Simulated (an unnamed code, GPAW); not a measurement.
# C(111) with CHCl2 on 25 % of the top atoms and H on the rest: bands and core levels, part 2 of 4

Aim: core-level components, unfolded bands and work function of C(111) with CHCl2 on 25 % of the top atoms and H on the rest.

The unnamed code and GPAW 26.7.0; DFT, PBE, plane-wave PAW, default files, scalar-relativistic (the session's first sound run).

So far, gap on the k-mesh (eV): step 2 (relaxing the atoms) 2.76.

### Step 3. Layer-resolved bands, DOS and potential

This is the main run. States are solved along the surface zone's path and weighed by where they lie along the normal, since photoemission sees the top layers. The cell holds 4 small cells, so the bands are unfolded.

Input file input.yaml:

```yaml
crystal:
  lattice:
    - [5.044499777, 0.0, 0.0]
    - [2.5222498885, 4.3686649563, 0.0]
    - [0.0, 0.0, 21.8081889229]
  atoms:
    - { symbol: Cl, position: [0.0750385552, 0.231916321, 0.7117947085] }
    - { symbol: Cl, position: [0.7679747987, -0.0807404082, 0.7114806419] }
    - { symbol: H, position: [0.24617075, 0.7528249184, 0.6716709031] }
    - { symbol: C, position: [0.033811032, -0.0353973423, 0.6634430304] }
    - { symbol: H, position: [0.4912478126, 0.0091989435, 0.6320776197] }
    - { symbol: H, position: [0.0028073882, 0.502839757, 0.6320735892] }
    - { symbol: H, position: [0.5124738502, 0.4808239246, 0.6331439877] }
    - { symbol: C, position: [-0.0008807022, 0.0010284713, 0.5881414484] }
    - { symbol: C, position: [0.4971327086, 0.0018957007, 0.5822822319] }
    - { symbol: C, position: [0.0002491159, 0.501923256, 0.5822761902] }
    - { symbol: C, position: [0.5023609426, 0.4963953333, 0.5828611072] }
    - { symbol: C, position: [0.8348895244, 0.3321612957, 0.5618031047] }
    - { symbol: C, position: [0.3329311676, 0.3336723806, 0.5596073544] }
    - { symbol: C, position: [0.8321680686, 0.8352066311, 0.56157352] }
    - { symbol: C, position: [0.3328563586, 0.8322083435, 0.561892479] }
    - { symbol: C, position: [0.8349263423, 0.3305986389, 0.4902496707] }
    - { symbol: C, position: [0.33333009, 0.3337497053, 0.4893173246] }
    - { symbol: C, position: [0.8341686498, 0.8353350092, 0.4901633625] }
    - { symbol: C, position: [0.33106781, 0.8334291485, 0.4902861923] }
    - { symbol: C, position: [0.1667798433, 0.166133639, 0.4662941759] }
    - { symbol: C, position: [0.6669671452, 0.1667608577, 0.4661387884] }
    - { symbol: C, position: [0.16623589, 0.6670766366, 0.4661388192] }
    - { symbol: C, position: [0.6668203003, 0.6664863666, 0.4670693942] }
    - { symbol: C, position: [0.166666667, 0.166666667, 0.395486857] }
    - { symbol: C, position: [0.666666667, 0.166666667, 0.395486857] }
    - { symbol: C, position: [0.166666667, 0.666666667, 0.395486857] }
    - { symbol: C, position: [0.666666667, 0.666666667, 0.395486857] }
    - { symbol: C, position: [0.0, 0.0, 0.371878657] }
    - { symbol: C, position: [0.5, 0.0, 0.371878657] }
    - { symbol: C, position: [0.0, 0.5, 0.371878657] }
    - { symbol: C, position: [0.5, 0.5, 0.371878657] }
    - { symbol: H, position: [0.0, 0.0, 0.320980345] }
    - { symbol: H, position: [0.5, 0.0, 0.320980345] }
    - { symbol: H, position: [0.0, 0.5, 0.320980345] }
    - { symbol: H, position: [0.5, 0.5, 0.320980345] }
kpoints:
  mp_grid: { grid: [6, 6, 1] }
scf:
  occupations: { method: fermi_dirac, width: 0.02 }
  n_extra_bands: 25
hamiltonian:
  xc: pbe
  pseudopotentials: { kind: paw }
output:
  forces: true
  write_potential: true
  volumetric_format: []
  dos:
    projected:
      site_lists:
        adsorbate: [3, 0, 1, 2, 4, 5, 6]
        layer_1: [7, 8, 9, 10]
        layer_2: [11, 12, 13, 14]
        layer_3: [15, 16, 17, 18]
        middle: [19, 20, 21, 22]
        other_layers: [23, 24, 25, 26, 27, 28, 29, 30, 31, 32, 33, 34]
    de: 0.05
    e_range: [-30, 12]
    method: { smearing: { sigma: 0.12, scheme: gaussian } }
  eigenstates:
    kpoints:
      - [0.33333333, -0.33333333, 0.0]
      - [0.25, -0.375, 0.0]
      - [0.16666667, -0.41666667, 0.0]
      - [0.08333333, -0.45833333, 0.0]
      - [0.0, 0.5, 0.0]
      - [-0.08333333, 0.45833333, 0.0]
      # [... 29 more points ...]
      - [0.25, 0.5, 0.0]
      - [0.29166667, -0.41666667, 0.0]
    e_range: [-8.0, 6.0]
    unfold:
      supercell_matrix: [[2, 0, 0], [0, 2, 0], [0, 0, 1]]
      layers:
        axis: 3
        edges: [0.137563, 0.423451, 0.423551, 0.575695, 0.575795, 0.895209]
efield:
  axis: 3
  dipole_correction: true
```

Run with:

```bash
> dft run input.yaml --threads 8 --pin off --max-ram 24576MiB --backend cpu --events-out ev --progress --plain --runs-dir out
```

Numbers of over 12 decimals in the logs are rounded to 6 here.

What it wrote:

```text
[...]
Crystal: 35 atoms, lattice volume = 480.603 Å³
Basis set: ecut = 420 eV, 9499 PW (Γ), exchange–correlation on 72×72×300 points (8 copies of the dense FFT grid, shifted against one another)
Bands: 86, of which v1, the nominal top of the filled ones, is band 61 counted from 1 (60 counted from 0)
Symmetry: 1 space group operations
[...]
k-points: 20 of 36 (time reversal used)
[...]
SCF iter   1: F=—  HF=-8557.384570 eV  |F-HF|=—  |Δ(HF+E_count)|=         —  Δρ=3.80e-3  dr2=2.96e-1  ethr=1.77e-3  p=-0.124 e·Å  D=-4.66e-2 V/Å  ΔV_dip=1.02 eV  dr2_dipole=2.87e-3  V_vac-E_F(+/−)=3.89/2.87 eV  ⟨swp⟩=15.6  Hψ=13601  notcnv=0  defer=200
[...]
SCF iter   8: F=-8557.321694 eV  HF=-8557.321694 eV  |F-HF|=8.49e-9  |Δ(HF+E_count)|=   1.89e-7  Δρ=2.33e-6  dr2=2.49e-8  ethr=8.20e-11  p=-0.165 e·Å  D=-6.21e-2 V/Å  ΔV_dip=1.35 eV  dr2_dipole=6.90e-11  V_vac-E_F(+/−)=3.69/2.34 eV  ⟨swp⟩=32.5  Hψ=20908  notcnv=0
SCF 1 converged in 8 iterations: F = -8557.321694 eV  dr2 = 2.49e-8
[...]
NSCF: frozen V_eff on 37 k-points
efield: sawtooth ramp at fractional position 0.9664 (kept from the solve that this one continues, or follows in the run), width 0.1000; the density the first Hamiltonian is built on has a dipole p = -0.165 e·Å; the dipole correction subtracts the counter field D = -6.21e-2 V/Å, which shifts the + side's vacuum level by +1.35 eV against the − side's; the planar-averaged density in the ramp window peaks in size at 1.3e-6 e/Å³
[...]
SCF converged after 8 iterations
Free energy (F): -8557.321694 eV
[...]
Internal energy: -8557.321694 eV  (E = F + TS)
E sigma→0 (E₀):  -8557.321694 eV
Fermi energy:    3.273639 eV
Dipole field:    D = -0.062099 V/Å  (p = -0.164932 e·Å, saw-weighted, corrected)
Work function:   Φ+ = 3.6913 eV   Φ− = 2.3370 eV
[...]
--- Forces (eV/Å), atoms counted from 1 ---
  atom   1  Cl    -0.00226301     0.00073519    -0.00715933
  atom   2  Cl     0.00109320    -0.00272969     0.00751427
  atom   3  H      0.00414422    -0.00948951     0.01589478
  atom   4  C     -0.00237454    -0.00677797    -0.01523602
  atom   5  H      0.00309480     0.00143851    -0.00159024
  atom   6  H      0.00232548    -0.00277428    -0.00410935
  atom   7  H     -0.00103529    -0.00904145     0.01654558
  atom   8  C      0.00009755     0.00002741    -0.01461690
  atom   9  C     -0.01056380    -0.01234508    -0.01139376
  atom  10  C     -0.00340814     0.01423638     0.00680495
  atom  11  C     -0.00998729     0.01995171    -0.00679928
  atom  12  C      0.01653300    -0.01459190    -0.00357575
  atom  13  C     -0.00897224    -0.00944379    -0.01237650
  atom  14  C      0.00726302     0.00767463     0.01489727
  atom  15  C      0.00130252     0.02736698    -0.00468083
  atom  16  C      0.00079640    -0.00735963    -0.00424128
  atom  17  C     -0.00013824    -0.00823774     0.00297949
  atom  18  C      0.00159309     0.00975038     0.00269215
  atom  19  C     -0.00185074     0.01006510     0.00630629
  atom  20  C      0.00311944     0.00078647     0.00056648
  atom  21  C     -0.00357078     0.00788598    -0.00466547
  atom  22  C      0.00641783    -0.00785048     0.00393664
  atom  23  C     -0.00537256    -0.00365508     0.00475505
  atom  24  C     -0.06358939    -0.06981503    -0.93117833
  atom  25  C      0.07714458    -0.01852044    -0.98995090
  atom  26  C     -0.00734950     0.08912079    -0.99160485
  atom  27  C     -0.00478641    -0.00530461    -0.65256325
  atom  28  C     -0.00030750     0.00008631     0.69974379
  atom  29  C     -0.00013706     0.00116679     0.81441283
  atom  30  C      0.00141118    -0.00002336     0.81889043
  atom  31  C     -0.00083594    -0.00179257     0.80258669
  atom  32  H      0.00052186     0.00101894     0.10363240
  atom  33  H      0.00088484    -0.00583830     0.11087666
  atom  34  H     -0.00534974    -0.00047094     0.11196730
  atom  35  H      0.00415399     0.00474631     0.11063128
  max |Σ_I F_I| component: 1.08e-4 eV/Å
--- Band table (eV; the first three rows and the last of 20) ---
  k-point 0: bands = [... 57 lower, 0.8334, 0.9943, 1.8836, 1.8870, 4.7969, 4.9478, 5.5249, 6.2778, ... 21 higher]
  k-point 1: bands = [... 57 lower, 0.5247, 0.8708, 1.1805, 1.6279, 4.9324, 5.0205, 5.4676, 6.4708, ... 21 higher]
  k-point 2: bands = [... 57 lower, -0.2163, 0.0215, 0.6678, 0.9747, 5.0516, 5.3811, 5.4630, 6.8629, ... 21 higher]
  k-point 19: bands = [... 57 lower, -0.0465, 0.1779, 0.2305, 0.4871, 4.6483, 5.3840, 6.2004, 6.2177, ... 21 higher]
```

Wall time 56 s (8 threads of Arm Neoverse V2, shared host); peak memory 2.9 GiB; 7.3 min of CPU time.

This step gave:

```
Fermi energy                                   : 3.274 eV
zero of energy                                 : valence-band maximum
share of occupied states in no projected shell : 0.0038 of the occupied states in the window
```

A(k,E), total over k along the path and E. Zero: valence-band maximum.

Ten even steps from '_' (0.02 eV⁻¹) to '@' (3.01 eV⁻¹), each cell a mean:
```
----====::::**++**####%%@@@@**======**++========--::::------
......::--..::++==--============++**==::========++==--::....
........::--..::====--::::::--==++++====----====--....______
__________..--..::==++======++++--..::----::......__________
____________..--....::======--....::--..____________________
____________..::----..........::----..............__________
..................--============::..........................
____________________....::....______________________________
____________________________________________________________
____________________________________________________________
________________________..__________________________________
____________________..==##**::______________________________
________________..--****++++**==..__________________________
____________..----**##%%@@@@##****==..______________________
________..::--::++++##**##****##==++**--::............______
____....--::..--++##**##==**%%****====****==--::::......____
....::----::--##**++**::..::==##**==++--==++****++--::......
..::----....**++++**--::::::--==**##==++++========++==--....
--==------******++==..........--====**==--======----==++++--
@@##++--==++++++++::..........::--==--++**++----==--::--++@@
====--==++==--====::..::::::....----==----++**********++++++
::----====--====::................==::--::------++++##**--::
```
Columns: k along the path (Å⁻¹) from 0 to 3.93; rows upwards: E (eV) from -6.31 to 7.09.

A(k,E), top over k along the path and E. Zero: valence-band maximum.

Ten even steps from '_' (0.01 eV⁻¹) to '@' (0.72 eV⁻¹), each cell a mean:
```
============%%##**####%%%%%%**++++##@@##++++++++==------====
::----------==%%%%++==++++++++**%%@@**==--------======----::
--====------::--**%%##++====**%%%%##**==--------::::::::::--
::..........::--==**##%%%%%%%%##**::..::::::::::::::------::
________________....==******++::..________....::......______
----------------::::------------::----------======--::::::--
++******++======++++++======================----====++++++++
....________......__..........________________________......
____________________________________________________________
____________________________________________________________
____________________________________________________________
______________________::----..______________________________
________________..::--========::..__________________________
____........::----++**%%@@@@##++++==::................______
::::::--==++++==++++##++====**##++++**++++++========----::::
::::--==++==--==**##++++====****##**++**##********++++==--::
******##******%%##**++--::::==****##%%**++******++++==++++**
====++++----**++**##++++++++++****##++####********##****====
++++==--==******++==::::::::::--====++====++++++==--==++**++
%%##++--==++++++++--::::..::::::--==--==++++==--++==--==++%%
**++==++++======------------------====--==++******####++****
++**++++**++++++--::::::--::::::--========++++++****@@@@##++
```
Columns: k along the path (Å⁻¹) from 0 to 3.93; rows upwards: E (eV) from -6.31 to 7.09.

A(k,E), middle over k along the path and E. Zero: valence-band maximum.

Values in eV⁻¹, 12 rows by 16 columns, each cell a mean:
```
0.22 0.24 0.13 0.24 0.46 0.64 0.93 0.75 0.37 0.29 0.31 0.49 0.48 0.51 0.27 0.23
0.04 0.04 0.07 0.07 0.08 0.10 0.12 0.12 0.17 0.31 0.39 0.46 0.58 0.18 0.06 0.04
0.01 0.01 0.01 0.03 0.04 0.05 0.06 0.05 0.04 0.06 0.08 0.07 0.06 0.03 0.01 0.01
0.03 0.03 0.02 0.02 0.03 0.06 0.07 0.07 0.05 0.03 0.03 0.03 0.03 0.03 0.02 0.03
0.01 0.01 0.01 0.01 0.02 0.03 0.04 0.03 0.02 0.01 0.01 0.01 0.01 0.01 0.01 0.01
0.01 0.01 0.01 0.01 0.02 0.05 0.12 0.09 0.04 0.02 0.01 0.01 0.01 0.01 0.01 0.01
0.01 0.01 0.01 0.03 0.11 0.50 0.88 0.78 0.28 0.05 0.03 0.02 0.02 0.01 0.01 0.01
0.01 0.02 0.07 0.27 0.54 0.90 1.02 0.95 0.80 0.59 0.16 0.06 0.04 0.03 0.02 0.01
0.03 0.08 0.32 0.31 0.72 0.98 0.99 1.07 0.87 0.49 0.70 0.59 0.41 0.17 0.06 0.03
0.14 0.36 0.23 0.64 0.79 0.67 0.18 0.31 0.80 0.78 0.44 0.48 0.56 0.66 0.38 0.13
0.92 0.53 0.70 0.78 0.78 0.22 0.11 0.13 0.47 0.64 0.76 0.63 0.47 0.37 0.46 0.88
0.33 0.39 0.52 0.51 0.45 0.14 0.14 0.13 0.21 0.44 0.36 0.53 0.73 0.74 0.71 0.39
```
Columns: k along the path (Å⁻¹) from 0 to 3.93; rows upwards: E (eV) from -6.31 to 7.09.

A(k,E), bottom over k along the path and E. Zero: valence-band maximum.

Values in eV⁻¹, 12 rows by 16 columns, each cell a mean:
```
0.31 0.46 0.35 0.28 0.37 0.46 0.56 0.49 0.35 0.37 0.42 0.66 0.54 0.38 0.33 0.31
0.02 0.04 0.38 0.36 0.22 0.22 0.20 0.20 0.27 0.28 0.57 0.35 0.28 0.12 0.04 0.02
0.01 0.01 0.03 0.40 0.45 0.17 0.21 0.20 0.21 0.60 0.25 0.05 0.03 0.02 0.01 0.01
0.01 0.01 0.01 0.04 0.30 0.62 0.59 0.61 0.57 0.12 0.03 0.02 0.01 0.01 0.01 0.01
0.00 0.00 0.01 0.01 0.03 0.07 0.13 0.11 0.05 0.02 0.01 0.01 0.01 0.01 0.00 0.00
0.00 0.00 0.01 0.01 0.02 0.05 0.10 0.07 0.03 0.02 0.01 0.01 0.01 0.01 0.00 0.00
0.00 0.01 0.01 0.02 0.06 0.33 0.63 0.54 0.18 0.04 0.02 0.01 0.01 0.01 0.01 0.00
0.01 0.01 0.03 0.13 0.33 0.71 0.85 0.83 0.56 0.33 0.08 0.03 0.02 0.02 0.01 0.01
0.02 0.04 0.18 0.23 0.54 0.61 0.33 0.42 0.63 0.44 0.42 0.34 0.24 0.09 0.03 0.02
0.09 0.24 0.18 0.47 0.58 0.32 0.15 0.19 0.47 0.48 0.49 0.47 0.45 0.45 0.26 0.09
0.70 0.44 0.53 0.61 0.51 0.15 0.10 0.11 0.27 0.46 0.39 0.45 0.48 0.44 0.37 0.68
0.32 0.35 0.49 0.44 0.22 0.12 0.14 0.13 0.14 0.34 0.26 0.32 0.39 0.54 0.67 0.36
```
Columns: k along the path (Å⁻¹) from 0 to 3.93; rows upwards: E (eV) from -6.31 to 7.09.

Peaks of A(k,E) at the labelled points: for each region the eleven nearest the zero at most, each over 6 % of that point's highest, less those above the energy where the solved bands run out; weight and spread sum the levels within three half widths or 0.3 eV, so near peaks share levels. Peaks of the spectral function, the first 40 of 98 rows:

| point | weight on | E (eV) | A (1/eV) | weight near the peak | rms spread of levels (eV) |
| --- | --- | --- | --- | --- | --- |
| K | total | -5.55 | 1.651 | 1.237 | 0.263 |
| K | total | -4.85 | 3.862 | 3.169 | 0.158 |
| K | total | -3.53 | 0.516 | 0.244 | 0.149 |
| K | total | -2.89 | 0.741 | 0.397 | 0.011 |
| K | total | -1.93 | 0.248 | 0.191 | 0.24 |
| K | total | 2.99 | 0.6 | 0.583 | 0.268 |
| K | total | 3.53 | 0.478 | 0.583 | 0.268 |
| K | total | 5.33 | 0.589 | 0.337 | 0.036 |
| K | total | 6.23 | 0.435 | 0.386 | 0.274 |
| K | top | -6.17 | 0.479 | 0.352 | 0.202 |
| K | top | -5.57 | 0.637 | 0.591 | 0.332 |
| K | top | -4.81 | 0.712 | 0.621 | 0.187 |
| K | top | -3.51 | 0.385 | 0.22 | 0.145 |
| K | top | -2.89 | 0.669 | 0.385 | 0.011 |
| K | top | -1.93 | 0.215 | 0.182 | 0.244 |
| K | top | 2.99 | 0.562 | 0.543 | 0.266 |
| K | top | 3.53 | 0.427 | 0.543 | 0.266 |
| K | top | 5.31 | 0.507 | 0.302 | 0.035 |
| K | top | 6.21 | 0.274 | 0.216 | 0.258 |
| K | top | 7.03 | 0.447 | 0.397 | 0.184 |
| K | middle | -5.53 | 0.467 | 0.283 | 0.264 |
| K | middle | -4.85 | 1.972 | 1.455 | 0.118 |
| K | bottom | -5.55 | 0.551 | 0.49 | 0.26 |
| K | bottom | -4.87 | 1.189 | 1.092 | 0.178 |
| Γ | total | -5.17 | 0.693 | 0.764 | 0.288 |
| Γ | total | -3.73 | 1.079 | 0.648 | 0.111 |
| Γ | total | -3.01 | 0.563 | 0.201 | 0.101 |
| Γ | total | -1.97 | 3.696 | 2.303 | 0.066 |
| Γ | total | -1.03 | 4.269 | 2.803 | 0.076 |
| Γ | total | -0.01 | 3.399 | 1.991 | 0.002 |
| Γ | total | 2.95 | 1.967 | 1.287 | 0.07 |
| Γ | total | 3.63 | 0.629 | 0.565 | 0.264 |
| Γ | total | 4.43 | 1.815 | 1.469 | 0.157 |
| Γ | total | 4.69 | 1.716 | 2.137 | 0.317 |
| Γ | total | 5.15 | 1.5 | 1.325 | 0.231 |
| Γ | top | -5.19 | 0.302 | 0.31 | 0.277 |
| Γ | top | -3.75 | 0.572 | 0.372 | 0.114 |
| Γ | top | -3.01 | 0.242 | 0.116 | 0.103 |
| Γ | top | -2.03 | 0.571 | 0.371 | 0.088 |
| Γ | top | -1.01 | 0.96 | 0.659 | 0.08 |

(Part 2 of 4 ends here.)

[Logs are printed without paths, hosts, clocks, repeated set-up lines and the standing remarks that a program may print on its own settings, such as how far it seeks lower states.]

[Hosts, paths, dates, database ids (printed as entryN), source tags and the programs' standing remarks are cut or masked in the printed files.]

[Maps of the electrostatic potential energy from the unnamed code leave out the sawtooth potential of an applied field or a dipole correction, so their vacuum need not be flat; work functions include it.]
